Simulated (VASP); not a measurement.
## ThSO: X-ray absorption with a core hole

What does the core hole do to the absorption edge in ThSO? The cell has space group P4/nmm. The start is a cell from a database of measured crystal structures.

Calculated with VASP 6.6.1; LDA; plane waves and PAW (O, Th, S, O), in the first sound run; inputs show where later runs differ.

## Step 1: Starting point

The cell holds 48 atoms: 16 O, 16 Th and 16 S. Cell: a = 7.926 Å, b = 7.926 Å, c = 13.492 Å, α = 90.0°, β = 90.0°, γ = 90.0°. It derives from ThSO, repeated 2×2×2. Nearest the centre at fractional (0.250, 0.250, 0.000): O1 at 0.00 Å, Th14 at 2.40 Å, Th5 at 2.40 Å, Th10 at 2.40 Å, Th3 at 2.40 Å, O41 at 2.80 Å, O47 at 2.80 Å, O45 at 2.80 Å.

## Step 2: Supercell without a hole

The cell without a hole gives, with ICORELEVEL = 1, the Kohn-Sham core levels of the initial state. It is a supercell, which puts a hole 7.9 Å from its nearest image.

INCAR reads:

```
SYSTEM = ThSO
PREC = Accurate
ENCUT = 400
EDIFF = 1E-05
NELM = 100
ISMEAR = 0
SIGMA = 0.05
LREAL = Auto
ALGO = Fast
GGA = CA
NBANDS = 232
LASPH = .TRUE.
LWAVE = .FALSE.
LCHARG = .FALSE.
NCORE = 8
ICORELEVEL = 1
```

POSCAR reads:

```
ThSO
1.0
    7.9260000000      0.0000000000      0.0000000000
    0.0000000000      7.9260000000      0.0000000000
    0.0000000000      0.0000000000     13.4920000000
O Th S O
1 16 16 15
Direct
    0.2500000000      0.2500000000      0.0000000000
    0.2500000000      0.0000000000      0.4000000000
    0.2500000000      0.0000000000      0.9000000000
    0.2500000000      0.5000000000      0.4000000000
    0.2500000000      0.5000000000      0.9000000000
    0.7500000000      0.0000000000      0.4000000000
    0.7500000000      0.0000000000      0.9000000000
    0.7500000000      0.5000000000      0.4000000000
    0.7500000000      0.5000000000      0.9000000000
    0.0000000000      0.2500000000      0.1000000000
    0.0000000000      0.2500000000      0.6000000000
    0.0000000000      0.7500000000      0.1000000000
    0.0000000000      0.7500000000      0.6000000000
    0.5000000000      0.2500000000      0.1000000000
    0.5000000000      0.2500000000      0.6000000000
    0.5000000000      0.7500000000      0.1000000000
    0.5000000000      0.7500000000      0.6000000000
    0.2500000000      0.0000000000      0.1765000000
    0.2500000000      0.0000000000      0.6765000000
    0.2500000000      0.5000000000      0.1765000000
    0.2500000000      0.5000000000      0.6765000000
    0.7500000000      0.0000000000      0.1765000000
    0.7500000000      0.0000000000      0.6765000000
    0.7500000000      0.5000000000      0.1765000000
    0.7500000000      0.5000000000      0.6765000000
    0.0000000000      0.2500000000      0.3235000000
    0.0000000000      0.2500000000      0.8235000000
    0.0000000000      0.7500000000      0.3235000000
    0.0000000000      0.7500000000      0.8235000000
    0.5000000000      0.2500000000      0.3235000000
    0.5000000000      0.2500000000      0.8235000000
    0.5000000000      0.7500000000      0.3235000000
    0.5000000000      0.7500000000      0.8235000000
    0.2500000000      0.2500000000      0.5000000000
    0.2500000000      0.7500000000      0.0000000000
    0.2500000000      0.7500000000      0.5000000000
    0.7500000000      0.2500000000      0.0000000000
    0.7500000000      0.2500000000      0.5000000000
    0.7500000000      0.7500000000      0.0000000000
    0.7500000000      0.7500000000      0.5000000000
    0.0000000000      0.0000000000      0.0000000000
    0.0000000000      0.0000000000      0.5000000000
    0.0000000000      0.5000000000      0.0000000000
    0.0000000000      0.5000000000      0.5000000000
    0.5000000000      0.0000000000      0.0000000000
    0.5000000000      0.0000000000      0.5000000000
    0.5000000000      0.5000000000      0.0000000000
    0.5000000000      0.5000000000      0.5000000000
```

KPOINTS reads:

```
Automatic mesh
0
Gamma
2 2 2
0 0 0
```

The projector-augmented-wave data sets are O, Th, S and O (PBE family, release 64).

Command:

```
mpirun -np 8 vasp_std
```

Output:

```text
[banner, memory and clock lines left out]
running    8 mpi-ranks, on    1 nodes
 distrk:  each k-point on    8 cores,    1 groups
 distr:  one band on    8 cores,    1 groups

 POSCAR found type information on POSCAR O ThS O
 POSCAR found :  4 types and      48 ions
|                                                                             |
|           W    W    AA    RRRRR   N    N  II  N    N   GGGG   !!!           |
|           W    W   A  A   R    R  NN   N  II  NN   N  G    G  !!!           |
|           W    W  A    A  R    R  N N  N  II  N N  N  G       !!!           |
|           W WW W  AAAAAA  RRRRR   N  N N  II  N  N N  G  GGG   !            |
|           WW  WW  A    A  R   R   N   NN  II  N   NN  G    G                |
|           W    W  A    A  R    R  N    N  II  N    N   GGGG   !!!           |
|                                                                             |
|     For optimal performance we recommend to set                             |
|       NCORE = 2 up to number-of-cores-per-socket                            |
|     NCORE specifies how many cores store one orbital (NPAR=cpu/NCORE).      |
|     This setting can greatly improve the performance of VASP for DFT.       |
|     The default, NCORE=1 might be grossly inefficient on modern             |
|     multi-core architectures or massively parallel machines. Do your        |
|     Unfortunately you need to use the default for GW and RPA                |
|     calculations (for HF NCORE is supported but not extensively tested      |
|     yet).                                                                   |
|                                                                             |

|                                                                             |
|               ----> ADVICE to this user running VASP <----                  |
|                                                                             |
|     You enforced a specific xc type in the INCAR file but a different       |
|     [... a line on the potential file left out ...]
|     I HOPE YOU KNOW WHAT YOU ARE DOING!                                     |
|                                                                             |

 LDA part: xc-table for (Slater(with rela. corr.)+CA(PZ))
 , standard interpolation
 POSCAR, INCAR and KPOINTS ok, starting setup
 FFT: planning ... GRIDC
 FFT: planning ... GRID_SOFT
 FFT: planning ... GRID
 WAVECAR not read
 entering main loop
       N       E                     dE             d eps       ncg     rms          rms(c)
DAV:   1     0.436300786418E+04    0.43630E+04   -0.13936E+05  2784   0.130E+03
DAV:   2     0.485864708905E+03   -0.38771E+04   -0.37703E+04  3432   0.392E+02
DAV:   3    -0.447199163592E+03   -0.93306E+03   -0.91654E+03  3928   0.171E+02
DAV:   4    -0.504809541429E+03   -0.57610E+02   -0.57311E+02  3480   0.539E+01
DAV:   5    -0.508626935366E+03   -0.38174E+01   -0.38146E+01  5000   0.113E+01    0.141E+02
RMM:   6    -0.448813424457E+03    0.59814E+02   -0.28381E+02  3305   0.268E+01    0.118E+02
RMM:   7    -0.455123487058E+03   -0.63101E+01   -0.14197E+02  4161   0.156E+01    0.828E+01
RMM:   8    -0.463804644581E+03   -0.86812E+01   -0.17595E+02  3469   0.212E+01    0.874E+01
RMM:   9    -0.451068924386E+03    0.12736E+02   -0.82763E+01  3769   0.154E+01    0.532E+00
RMM:  10    -0.451773089590E+03   -0.70417E+00   -0.85912E+00  4468   0.468E+00    0.919E+00
RMM:  11    -0.451675088409E+03    0.98001E-01   -0.11664E+00  4812   0.167E+00    0.784E+00
RMM:  12    -0.451700283965E+03   -0.25196E-01   -0.48876E-01  5257   0.808E-01    0.784E+00
RMM:  13    -0.451761897544E+03   -0.61614E-01   -0.26095E-01  5358   0.575E-01    0.716E+00
RMM:  14    -0.451357496817E+03    0.40440E+00   -0.18579E+00  5110   0.209E+00    0.802E+00
RMM:  15    -0.451690070722E+03   -0.33257E+00   -0.38889E+00  5141   0.286E+00    0.681E+00
RMM:  16    -0.451673273586E+03    0.16797E-01   -0.11071E-01  3981   0.509E-01    0.535E+00
RMM:  17    -0.451549800440E+03    0.12347E+00   -0.89247E-02  4048   0.479E-01    0.423E+00
RMM:  18    -0.451373227098E+03    0.17657E+00   -0.58085E-01  4735   0.106E+00    0.237E+00
RMM:  19    -0.451368546321E+03    0.46808E-02   -0.40359E-02  4868   0.306E-01    0.159E+00
WARNING in EDDRMM: call to ZHEGV failed, returncode =   8  4     87
RMM:  20    -0.451365688777E+03    0.28575E-02   -0.12594E-02  4909   0.160E-01    0.142E+00
RMM:  21    -0.451354343365E+03    0.11345E-01   -0.29307E-02  4919   0.234E-01    0.927E-01
RMM:  22    -0.451347014362E+03    0.73290E-02   -0.48307E-02  4989   0.309E-01    0.712E-01
RMM:  23    -0.451348178901E+03   -0.11645E-02   -0.20858E-02  4911   0.190E-01    0.696E-01
RMM:  24    -0.451347896093E+03    0.28281E-03   -0.59192E-03  4555   0.116E-01    0.667E-01
WARNING in EDDRMM: call to ZHEGV failed, returncode =   6  3     96
RMM:  25    -0.451348115403E+03   -0.21931E-03   -0.27316E-03  4737   0.644E-02    0.599E-01
RMM:  26    -0.451348290258E+03   -0.17485E-03   -0.17124E-03  4308   0.473E-02    0.604E-01
WARNING in EDDRMM: call to ZHEGV failed, returncode =   6  3     98
WARNING in EDDRMM: call to ZHEGV failed, returncode =   6  3    156
RMM:  27    -0.451348406986E+03   -0.11673E-03   -0.11565E-03  3969   0.371E-02    0.596E-01
RMM:  28    -0.451348485370E+03   -0.78385E-04   -0.89331E-04  3597   0.308E-02    0.605E-01
WARNING in EDDRMM: call to ZHEGV failed, returncode =   6  3    131
RMM:  29    -0.451348541370E+03   -0.56000E-04   -0.82388E-04  4625   0.374E-02    0.342E-01
RMM:  30    -0.451348470390E+03    0.70980E-04   -0.81305E-04  4465   0.384E-02    0.321E-01
WARNING in EDDRMM: call to ZHEGV failed, returncode =   6  3    141
WARNING in EDDRMM: call to ZHEGV failed, returncode =   6  3    212
RMM:  31    -0.451348496331E+03   -0.25941E-04   -0.46285E-04  3609   0.240E-02    0.274E-01
WARNING in EDDRMM: call to ZHEGV failed, returncode =   8  4    222
RMM:  32    -0.451348510082E+03   -0.13751E-04   -0.37976E-04  2998   0.206E-02    0.240E-01
RMM:  33    -0.451348519681E+03   -0.95992E-05   -0.27035E-04  2779   0.183E-02    0.202E-01
WARNING in EDDRMM: call to ZHEGV failed, returncode =   8  4    194
RMM:  34    -0.451348550508E+03   -0.30827E-04   -0.26171E-04  2702   0.150E-02    0.213E-01
RMM:  35    -0.451348558847E+03   -0.83385E-05   -0.18317E-04  2626   0.125E-02    0.204E-01
WARNING in EDDRMM: call to ZHEGV failed, returncode =   6  3    198
RMM:  36    -0.451348569521E+03   -0.10675E-04   -0.17988E-04  2571   0.115E-02    0.198E-01
RMM:  37    -0.451348584825E+03   -0.15304E-04   -0.13188E-04  2543   0.105E-02    0.141E-01
RMM:  38    -0.451348694041E+03   -0.10922E-03   -0.43558E-04  4309   0.304E-02    0.187E-01
RMM:  39    -0.451348603699E+03    0.90342E-04   -0.29528E-04  4002   0.272E-02    0.129E-01
RMM:  40    -0.451348593927E+03    0.97723E-05   -0.29107E-04  4102   0.254E-02    0.700E-02
WARNING in EDDRMM: call to ZHEGV failed, returncode =   6  3    204
RMM:  41    -0.451348596992E+03   -0.30651E-05   -0.71543E-05  2324   0.132E-02
   1 F= -.45134860E+03 E0= -.45134860E+03  d E =-.346876E-14
```

Wall time 10 min (8 MPI ranks of AMD EPYC 7R43, shared host); peak memory 1.6 GiB.

Lines that name or quote the potential files are left out of all logs, and their timing lines are given in words.

[end of part 1 of 4]

[Lines on the potential files, build, host, timing and source positions are cut from VASP's logs without a mark.]

[Logs are printed without paths, hosts, clocks, repeated set-up lines and the standing remarks that a program may print on its own settings, such as how far it seeks lower states.]

[Hosts, paths, dates, database ids (printed as entryN), source tags and the programs' standing remarks are cut or masked in the printed files.]
